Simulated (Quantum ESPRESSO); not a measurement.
# graphene, 1 layer: cutoff convergence, part 2 of 3

Which setting serves for graphene, 1 layer? The runs below step through one kind of setting.

Quantum ESPRESSO 7.5; plane-wave DFT, PBE, GBRV ultrasoft pseudopotentials.

So far. Step 3 (Self-consistent run: ecutwfc 50 Ry, ecutrho 250 Ry): Counted from each run's own zero (the Fermi level), the vacuum level differs from the first run's by +3 meV.

### 4. Ground state: ecutwfc 40 Ry, ecutrho 200 Ry

c2.in

```
&control
  prefix = 'c2'
  outdir = './out'
  pseudo_dir = './pseudo'
  calculation = 'scf'
  tprnfor = .true.
/
&system
  ibrav = 0
  nat = 2
  ntyp = 1
  ecutwfc = 40
  ecutrho = 200
  occupations = 'smearing'
  smearing = 'fd'
  degauss = 0.004
  assume_isolated = 'esm'
  esm_bc = 'bc1'
/
&electrons
  conv_thr = 1e-07
  mixing_beta = 0.4
  electron_maxstep = 120
  mixing_mode = 'local-TF'
/
ATOMIC_SPECIES
  C   12.0110  c_pbe_v1.2.uspp.F.UPF
CELL_PARAMETERS angstrom
  2.46700000000000 0.00000000000000 0.00000000000000
  -1.23350000000000 2.13648467113621 0.00000000000000
  0.00000000000000 0.00000000000000 17.00000000000000
ATOMIC_POSITIONS crystal
  C   0.666666666667 0.333333333333 0.000000000000
  C   0.333333333333 0.666666666667 0.000000000000
K_POINTS automatic
  12 12 1 0 0 0
```

Command:

```
> OMP_NUM_THREADS=1 mpirun -n 4 pw.x -nk 4 -in c2.in > c2.out
```

The program printed:

```text
[banner, memory and clock lines left out]
Program PWSCF v.7.5 starts
[...]
Message from routine setup:
[...]
number of electrons       =         8.00
     number of Kohn-Sham states=            8
     kinetic-energy cutoff     =      40.0000  Ry
     charge density cutoff     =     200.0000  Ry
[...]
number of k points=    19  Fermi-Dirac smearing, width (Ry)=  0.0040
[...]
Dense  grid:    29005 G-vectors     FFT dimensions: (  24,  24, 150)
[...]
negative rho (up, down):  3.286E-04 0.000E+00
     Starting wfcs are    8 randomized atomic wfcs
[...]
negative rho (up, down):  2.314E-06 0.000E+00
[...]
estimated scf accuracy    <       0.12416879 Ry
[...]
estimated scf accuracy    <       0.09769548 Ry
[...]
estimated scf accuracy    <       0.02295369 Ry
[...]
estimated scf accuracy    <       0.01234954 Ry
[...]
estimated scf accuracy    <       0.01017995 Ry
[...]
estimated scf accuracy    <       0.00900711 Ry
[...]
estimated scf accuracy    <       0.00870998 Ry
[...]
negative rho (up, down):  2.004E-03 0.000E+00
[...]
estimated scf accuracy    <       0.00630649 Ry
[...]
negative rho (up, down):  4.545E-03 0.000E+00
[...]
estimated scf accuracy    <       0.00499154 Ry
[...]
negative rho (up, down):  1.642E-03 0.000E+00
[...]
estimated scf accuracy    <       0.00223044 Ry
[...]
negative rho (up, down):  1.244E-03 0.000E+00
[...]
estimated scf accuracy    <       0.00018984 Ry
[...]
negative rho (up, down):  1.161E-03 0.000E+00
[...]
estimated scf accuracy    <       0.00002562 Ry
[...]
negative rho (up, down):  2.580E-04 0.000E+00
[...]
estimated scf accuracy    <       0.00002032 Ry
[...]
negative rho (up, down):  1.137E-04 0.000E+00
[...]
estimated scf accuracy    <       0.00001447 Ry
[...]
negative rho (up, down):  1.112E-04 0.000E+00
[...]
estimated scf accuracy    <       0.00000626 Ry
[...]
negative rho (up, down):  1.181E-04 0.000E+00
[...]
estimated scf accuracy    <       0.00000159 Ry
[...]
negative rho (up, down):  1.153E-04 0.000E+00
[...]
estimated scf accuracy    <       0.00000060 Ry
[...]
negative rho (up, down):  1.188E-04 0.000E+00
[...]
the Fermi energy is    -4.2541 ev
!    total energy              =     -22.98057581 Ry
     estimated scf accuracy    <       0.00000009 Ry
     smearing contrib. (-TS)   =      -0.00015403 Ry
     internal energy E=F+TS    =     -22.98042178 Ry
[...]
one-electron contribution =      46.27099205 Ry
     hartree contribution      =     -22.48012828 Ry
     xc contribution           =      -7.26413001 Ry
     ewald contribution        =     -39.50715555 Ry
     convergence has been achieved in  18 iterations
     negative rho (up, down):  1.188E-04 0.000E+00
[...]
Total force =     0.000000     Total SCF correction =     0.000000
[...]
```

Wall time 6.4 s (4 MPI ranks of Arm Neoverse V1, shared host); peak memory 0.24 GiB.

Read from the output:

| Property | Result |
| --- | --- |
| free energy | -312.6667 eV |
| energy at zero smearing | -312.6656 eV |
| Fermi energy | -4.254 eV |
| valence top, on the run's zero | -4.254 eV |
| conduction bottom, on the run's zero | -4.254 eV |
| gap by band count | 1.19e-9 eV |
| vacuum line at the lower end of the cell, over the Fermi level | 4.254 eV |
| vacuum line at the upper end of the cell, over the Fermi level | 4.254 eV |

The program's own clock; routines nest. Time by routine:

```tsv
routine	wall time (s)	calls
PWSCF	5.9	1
electrons	5.57	1
c_bands	2.8	18
cegterg	2.05	90
h_psi	1.61	748
mix_rho	1.59	18
vloc_psi	1.47	748
fftw	1.44	5908
ffts	0.89	1614
v_of_rho	0.58	19
sum_band	0.38	18
fft	0.35	256
init_run	0.22	1
newd	0.2	19
```

By band count these two levels touch or overlap: there is no gap, and they are no band edges.

Counted from each run's own zero (the Fermi level), the vacuum level differs from the first run's by +2 meV.

### 5. Self-consistent run: ecutwfc 34 Ry, ecutrho 170 Ry

c3.in is the input of step 4 with these lines changed:

```diff
@@ -1,3 +1,3 @@
 &control
-  prefix = 'c2'
+  prefix = 'c3'
   outdir = './out'
@@ -11,4 +11,4 @@
   ntyp = 1
-  ecutwfc = 40
-  ecutrho = 200
+  ecutwfc = 34
+  ecutrho = 170
   occupations = 'smearing'
```

Command:

```
> OMP_NUM_THREADS=1 mpirun -n 4 pw.x -nk 4 -in c3.in > c3.out
```

The program printed:

```text
[banner, memory and clock lines left out]
Program PWSCF v.7.5 starts
[...]
Message from routine setup:
[...]
number of electrons       =         8.00
     number of Kohn-Sham states=            8
     kinetic-energy cutoff     =      34.0000  Ry
     charge density cutoff     =     170.0000  Ry
[...]
number of k points=    19  Fermi-Dirac smearing, width (Ry)=  0.0040
[...]
Dense  grid:    22681 G-vectors     FFT dimensions: (  20,  20, 135)
[...]
negative rho (up, down):  3.998E-05 0.000E+00
     Starting wfcs are    8 randomized atomic wfcs
[...]
negative rho (up, down):  2.226E-07 0.000E+00
[...]
estimated scf accuracy    <       0.12714078 Ry
[...]
estimated scf accuracy    <       0.09685039 Ry
[...]
estimated scf accuracy    <       0.01823609 Ry
[...]
estimated scf accuracy    <       0.01217900 Ry
[...]
estimated scf accuracy    <       0.01008904 Ry
[...]
estimated scf accuracy    <       0.00533407 Ry
[...]
negative rho (up, down):  5.293E-03 0.000E+00
[...]
estimated scf accuracy    <       0.00467487 Ry
[...]
negative rho (up, down):  5.200E-03 0.000E+00
[...]
estimated scf accuracy    <       0.00265146 Ry
[...]
negative rho (up, down):  4.974E-03 0.000E+00
[...]
estimated scf accuracy    <       0.00083667 Ry
[...]
negative rho (up, down):  1.358E-03 0.000E+00
[...]
estimated scf accuracy    <       0.00094189 Ry
[...]
negative rho (up, down):  9.171E-04 0.000E+00
[...]
estimated scf accuracy    <       0.00015457 Ry
[...]
negative rho (up, down):  3.275E-04 0.000E+00
[...]
estimated scf accuracy    <       0.00002515 Ry
[...]
negative rho (up, down):  2.395E-04 0.000E+00
[...]
estimated scf accuracy    <       0.00000230 Ry
[...]
negative rho (up, down):  2.318E-04 0.000E+00
[...]
estimated scf accuracy    <       0.00000034 Ry
[...]
negative rho (up, down):  2.241E-04 0.000E+00
[...]
estimated scf accuracy    <       0.00000041 Ry
[...]
negative rho (up, down):  2.241E-04 0.000E+00
[...]
the Fermi energy is    -4.2567 ev
!    total energy              =     -22.97978489 Ry
     estimated scf accuracy    <       0.00000001 Ry
     smearing contrib. (-TS)   =      -0.00015403 Ry
     internal energy E=F+TS    =     -22.97963086 Ry
[...]
one-electron contribution =      46.27075753 Ry
     hartree contribution      =     -22.47908262 Ry
     xc contribution           =      -7.26415026 Ry
     ewald contribution        =     -39.50715551 Ry
     convergence has been achieved in  16 iterations
     negative rho (up, down):  2.241E-04 0.000E+00
[...]
Total force =     0.000000     Total SCF correction =     0.000000
[...]
```

It took 5.5 s on 4 MPI ranks; peak memory 0.22 GiB; 22 s of CPU time.

Numbers from this step:

```
free energy                                                    : -312.6559 eV
energy at zero smearing                                        : -312.6549 eV
Fermi energy                                                   : -4.257 eV
valence top, on the run's zero                                 : -4.257 eV
conduction bottom, on the run's zero                           : -4.257 eV
gap by band count                                              : 3.25e-9 eV
vacuum line at the lower end of the cell, over the Fermi level : 4.257 eV
vacuum line at the upper end of the cell, over the Fermi level : 4.257 eV
```

The program's own clock; routines nest. Time by routine:

```tsv
routine	wall time (s)	calls
PWSCF	5	1
electrons	4.72	1
c_bands	2.81	16
cegterg	2.11	80
h_psi	1.76	744
fftw	1.68	5666
vloc_psi	1.64	744
mix_rho	1.17	16
ffts	0.74	1396
sum_band	0.32	16
v_of_rho	0.3	17
init_run	0.18	1
fft	0.14	230
newd	0.11	17
```

By band count these two levels touch or overlap: there is no gap, and they are no band edges.

Counted from each run's own zero (the Fermi level), the vacuum level differs from the first run's by +5 meV.

### 6. Self-consistent run: ecutwfc 28 Ry, ecutrho 140 Ry

c4.in is the input of step 5 with these lines changed:

```diff
@@ -1,3 +1,3 @@
 &control
-  prefix = 'c3'
+  prefix = 'c4'
   outdir = './out'
@@ -11,4 +11,4 @@
   ntyp = 1
-  ecutwfc = 34
-  ecutrho = 170
+  ecutwfc = 28
+  ecutrho = 140
   occupations = 'smearing'
```

Command:

```
> OMP_NUM_THREADS=1 mpirun -n 4 pw.x -nk 4 -in c4.in > c4.out
```

The program printed:

```text
[banner, memory and clock lines left out]
Program PWSCF v.7.5 starts
[...]
Message from routine setup:
[...]
number of electrons       =         8.00
     number of Kohn-Sham states=            8
     kinetic-energy cutoff     =      28.0000  Ry
     charge density cutoff     =     140.0000  Ry
[...]
number of k points=    19  Fermi-Dirac smearing, width (Ry)=  0.0040
[...]
Dense  grid:    16951 G-vectors     FFT dimensions: (  18,  18, 125)
[...]
negative rho (up, down):  3.732E-04 0.000E+00
     Starting wfcs are    8 randomized atomic wfcs
[...]
negative rho (up, down):  6.446E-06 0.000E+00
[...]
estimated scf accuracy    <       0.13334050 Ry
[...]
estimated scf accuracy    <       0.09940491 Ry
[...]
estimated scf accuracy    <       0.01706008 Ry
[...]
estimated scf accuracy    <       0.01125898 Ry
[...]
estimated scf accuracy    <       0.00858621 Ry
[...]
negative rho (up, down):  8.639E-06 0.000E+00
[...]
estimated scf accuracy    <       0.00369669 Ry
[...]
negative rho (up, down):  1.204E-02 0.000E+00
[...]
estimated scf accuracy    <       0.00190060 Ry
[...]
negative rho (up, down):  4.377E-03 0.000E+00
[...]
estimated scf accuracy    <       0.00056366 Ry
[...]
negative rho (up, down):  3.015E-03 0.000E+00
[...]
estimated scf accuracy    <       0.00134431 Ry
[...]
negative rho (up, down):  1.127E-03 0.000E+00
[...]
estimated scf accuracy    <       0.00054210 Ry
[...]
negative rho (up, down):  3.563E-04 0.000E+00
[...]
estimated scf accuracy    <       0.00002789 Ry
[...]
negative rho (up, down):  1.359E-04 0.000E+00
[...]
estimated scf accuracy    <       0.00000162 Ry
[...]
negative rho (up, down):  6.234E-05 0.000E+00
[...]
estimated scf accuracy    <       0.00000180 Ry
[...]
negative rho (up, down):  5.697E-05 0.000E+00
[...]
the Fermi energy is    -4.2547 ev
!    total energy              =     -22.97939112 Ry
     estimated scf accuracy    <       0.00000007 Ry
     smearing contrib. (-TS)   =      -0.00015403 Ry
     internal energy E=F+TS    =     -22.97923708 Ry
[...]
one-electron contribution =      46.27410756 Ry
     hartree contribution      =     -22.48246588 Ry
     xc contribution           =      -7.26372325 Ry
     ewald contribution        =     -39.50715551 Ry
     convergence has been achieved in  14 iterations
     negative rho (up, down):  5.697E-05 0.000E+00
[...]
Total force =     0.000000     Total SCF correction =     0.000000
[...]
```

Elapsed: 3.1 s, on 4 MPI ranks; peak memory 0.2 GiB.

Read from the output:

```
free energy                                                    : -312.6505 eV
energy at zero smearing                                        : -312.6495 eV
Fermi energy                                                   : -4.255 eV
valence top, on the run's zero                                 : -4.255 eV
conduction bottom, on the run's zero                           : -4.255 eV
gap by band count                                              : 1.22e-7 eV
vacuum line at the lower end of the cell, over the Fermi level : 4.255 eV
vacuum line at the upper end of the cell, over the Fermi level : 4.255 eV
```

By band count these two levels touch or overlap: there is no gap, and they are no band edges.

Counted from each run's own zero (the Fermi level), the vacuum level differs from the first run's by +3 meV.

### 7. Self-consistent run: ecutwfc 22 Ry, ecutrho 110 Ry

c5.in is the input of step 6 with these lines changed:

```diff
@@ -1,3 +1,3 @@
 &control
-  prefix = 'c4'
+  prefix = 'c5'
   outdir = './out'
@@ -11,4 +11,4 @@
   ntyp = 1
-  ecutwfc = 28
-  ecutrho = 140
+  ecutwfc = 22
+  ecutrho = 110
   occupations = 'smearing'
```

Command:

```
> OMP_NUM_THREADS=1 mpirun -n 4 pw.x -nk 4 -in c5.in > c5.out
```

The program printed:

```text
[banner, memory and clock lines left out]
Program PWSCF v.7.5 starts
[...]
Message from routine setup:
[...]
number of electrons       =         8.00
     number of Kohn-Sham states=            8
     kinetic-energy cutoff     =      22.0000  Ry
     charge density cutoff     =     110.0000  Ry
[...]
number of k points=    19  Fermi-Dirac smearing, width (Ry)=  0.0040
[...]
Dense  grid:    11861 G-vectors     FFT dimensions: (  15,  15, 108)
[...]
negative rho (up, down):  5.650E-05 0.000E+00
     Starting wfcs are    8 randomized atomic wfcs
[...]
estimated scf accuracy    <       0.13472819 Ry
[...]
negative rho (up, down):  7.748E-07 0.000E+00
[...]
estimated scf accuracy    <       0.10061669 Ry
[...]
negative rho (up, down):  8.252E-07 0.000E+00
[...]
estimated scf accuracy    <       0.01657604 Ry
[...]
negative rho (up, down):  8.708E-07 0.000E+00
[...]
estimated scf accuracy    <       0.01143855 Ry
[...]
negative rho (up, down):  3.015E-07 0.000E+00
[...]
estimated scf accuracy    <       0.00818898 Ry
[...]
negative rho (up, down):  4.124E-05 0.000E+00
[...]
estimated scf accuracy    <       0.00319093 Ry
[...]
negative rho (up, down):  1.063E-02 0.000E+00
[...]
estimated scf accuracy    <       0.00250118 Ry
[...]
negative rho (up, down):  5.305E-03 0.000E+00
[...]
estimated scf accuracy    <       0.00097488 Ry
[...]
negative rho (up, down):  4.666E-03 0.000E+00
[...]
estimated scf accuracy    <       0.00127902 Ry
[...]
negative rho (up, down):  1.385E-03 0.000E+00
[...]
estimated scf accuracy    <       0.00048122 Ry
[...]
negative rho (up, down):  7.376E-04 0.000E+00
[...]
estimated scf accuracy    <       0.00000322 Ry
[...]
negative rho (up, down):  4.051E-04 0.000E+00
[...]
estimated scf accuracy    <       0.00000792 Ry
[...]
negative rho (up, down):  1.599E-04 0.000E+00
[...]
estimated scf accuracy    <       0.00000029 Ry
[...]
negative rho (up, down):  1.470E-04 0.000E+00
[...]
the Fermi energy is    -4.2557 ev
!    total energy              =     -22.97106026 Ry
     estimated scf accuracy    <       0.00000005 Ry
     smearing contrib. (-TS)   =      -0.00015403 Ry
     internal energy E=F+TS    =     -22.97090623 Ry
[...]
one-electron contribution =      46.29445912 Ry
     hartree contribution      =     -22.49593647 Ry
     xc contribution           =      -7.26227337 Ry
     ewald contribution        =     -39.50715551 Ry
     convergence has been achieved in  14 iterations
     negative rho (up, down):  1.470E-04 0.000E+00
[...]
Total force =     0.000000     Total SCF correction =     0.000000
[...]
```

It took 2.4 s on 4 MPI ranks; peak memory 0.19 GiB.

Numbers from this step:

```
free energy                                                    : -312.5372 eV
energy at zero smearing                                        : -312.5361 eV
Fermi energy                                                   : -4.256 eV
valence top, on the run's zero                                 : -4.256 eV
conduction bottom, on the run's zero                           : -4.256 eV
gap by band count                                              : 2.78e-8 eV
vacuum line at the lower end of the cell, over the Fermi level : 4.256 eV
vacuum line at the upper end of the cell, over the Fermi level : 4.256 eV
```

By band count these two levels touch or overlap: there is no gap, and they are no band edges.

Counted from each run's own zero (the Fermi level), the vacuum level differs from the first run's by +4 meV.

### 8. Self-consistent run: ecutwfc 18 Ry, ecutrho 90 Ry

c6.in is the input of step 7 with these lines changed:

```diff
@@ -1,3 +1,3 @@
 &control
-  prefix = 'c5'
+  prefix = 'c6'
   outdir = './out'
@@ -11,4 +11,4 @@
   ntyp = 1
-  ecutwfc = 22
-  ecutrho = 110
+  ecutwfc = 18
+  ecutrho = 90
   occupations = 'smearing'
```

Command:

```
> OMP_NUM_THREADS=1 mpirun -n 4 pw.x -nk 4 -in c6.in > c6.out
```

The program printed:

```text
[banner, memory and clock lines left out]
Program PWSCF v.7.5 starts
[...]
Message from routine setup:
[...]
number of electrons       =         8.00
     number of Kohn-Sham states=            8
     kinetic-energy cutoff     =      18.0000  Ry
     charge density cutoff     =      90.0000  Ry
[...]
number of k points=    19  Fermi-Dirac smearing, width (Ry)=  0.0040
[...]
Dense  grid:     8623 G-vectors     FFT dimensions: (  15,  15, 100)
[...]
negative rho (up, down):  2.381E-03 0.000E+00
     Starting wfcs are    8 randomized atomic wfcs
[...]
negative rho (up, down):  1.618E-03 0.000E+00
[...]
estimated scf accuracy    <       0.13600032 Ry
[...]
negative rho (up, down):  8.815E-04 0.000E+00
[...]
estimated scf accuracy    <       0.09384456 Ry
[...]
negative rho (up, down):  2.504E-04 0.000E+00
[...]
estimated scf accuracy    <       0.01284021 Ry
[...]
negative rho (up, down):  9.649E-05 0.000E+00
[...]
estimated scf accuracy    <       0.01007687 Ry
[...]
negative rho (up, down):  8.367E-05 0.000E+00
[...]
estimated scf accuracy    <       0.00676223 Ry
[...]
negative rho (up, down):  3.047E-03 0.000E+00
[...]
estimated scf accuracy    <       0.00242194 Ry
[...]
negative rho (up, down):  1.435E-02 0.000E+00
[...]
estimated scf accuracy    <       0.00330487 Ry
[...]
negative rho (up, down):  5.379E-03 0.000E+00
[...]
estimated scf accuracy    <       0.00152396 Ry
[...]
negative rho (up, down):  4.944E-03 0.000E+00
[...]
estimated scf accuracy    <       0.00158094 Ry
[...]
negative rho (up, down):  3.876E-03 0.000E+00
[...]
estimated scf accuracy    <       0.00073007 Ry
[...]
negative rho (up, down):  3.645E-03 0.000E+00
[...]
estimated scf accuracy    <       0.00001093 Ry
[...]
negative rho (up, down):  3.420E-03 0.000E+00
[...]
estimated scf accuracy    <       0.00000710 Ry
[...]
negative rho (up, down):  3.351E-03 0.000E+00
[...]
estimated scf accuracy    <       0.00000352 Ry
[...]
negative rho (up, down):  3.355E-03 0.000E+00
[...]
the Fermi energy is    -4.2611 ev
!    total energy              =     -22.92499229 Ry
     estimated scf accuracy    <       0.00000005 Ry
     smearing contrib. (-TS)   =      -0.00015403 Ry
     internal energy E=F+TS    =     -22.92483825 Ry
[...]
one-electron contribution =      46.39913846 Ry
     hartree contribution      =     -22.56195815 Ry
     xc contribution           =      -7.25486305 Ry
     ewald contribution        =     -39.50715552 Ry
     convergence has been achieved in  14 iterations
     negative rho (up, down):  3.355E-03 0.000E+00
[...]
Total force =     0.000000     Total SCF correction =     0.000000
[...]
```

Run time: 2 s. Hardware: 4 MPI ranks; peak memory 0.09 GiB.

Numbers from this step:

- free energy: -311.9104 eV
- energy at zero smearing: -311.9094 eV
- Fermi energy: -4.261 eV
- valence top, on the run's zero: -4.261 eV
- conduction bottom, on the run's zero: -4.261 eV
- gap by band count: 8.61e-8 eV
- vacuum line at the lower end of the cell, over the Fermi level: 4.261 eV
- vacuum line at the upper end of the cell, over the Fermi level: 4.261 eV

By band count these two levels touch or overlap: there is no gap, and they are no band edges.

Counted from each run's own zero (the Fermi level), the vacuum level differs from the first run's by +9 meV.

[end of part 2 of 3]

[Logs are printed without paths, hosts, clocks, repeated set-up lines and the standing remarks that a program may print on its own settings, such as how far it seeks lower states.]

[Hosts, paths, dates, database ids (printed as entryN), source tags and the programs' standing remarks are cut or masked in the printed files.]

[Maps of the electrostatic potential energy from the unnamed code leave out the sawtooth potential of an applied field or a dipole correction, so their vacuum need not be flat; planar profiles and work functions include it.]
